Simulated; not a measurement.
Put Zr3F2 in Pm-3m (No. 221): Zr on 3c; F on 1b and 1a.

These are results of DFT PBE, scalar-relativistic, plane waves, PAW, not measurements. Cutoff 420 eV, Γ-centred mesh, Gaussian smearing, no spin polarisation.

The zero of energy is the elements' standard structures at the same level (F₂ as a molecule); no fitted shifts are applied.

Problem. Predict the relaxed structure.

Solution.

Space group Pm-3m (No. 221). a = 4.508 Å, b = 4.508 Å, c = 4.508 Å, α = 90.00°, β = 90.00°, γ = 90.00°
```
atom  site  symmetry       x       y       z
  Zr    3c    4/mm.m  0.0000  0.5000  0.5000
   F    1b      m-3m  0.5000  0.5000  0.5000
   F    1a      m-3m  0.0000  0.0000  0.0000
```

Zr has 2 F at 2.25 Å, 4 F at 3.19 Å and 8 Zr at 3.19 Å; F on its first site has 6 Zr at 2.25 Å; F on its second site has 12 Zr at 3.19 Å.

Problem. And its energy and gap?

Solution. The formation energy is −0.44 eV/atom and the gap on the 8×8×8 mesh of the 5-atom cell is 0 eV (a metal).

The last run used Gaussian smearing of 0.10 eV. The cell is a metal run without spin; a magnetic state may lie lower. Symmetry constrained the relaxation, so the result can be a saddle point. Another cell of Zr3F2 relaxed alike, in R32, lies 0.58 eV/atom lower, so this cell isn't the stable form at this level.

Wall time of the runs with 5 atoms in the input, where recorded: PBE single point (2 runs), 2.4 to 11 s each; PBE cell relaxation (3 runs), 26 s to 4.3 min each. They ran on one thread of Intel Xeon Platinum 8259CL (Skylake/Cascade Lake). This isn't a like-for-like benchmark. The hosts were shared, and the program was a development build.
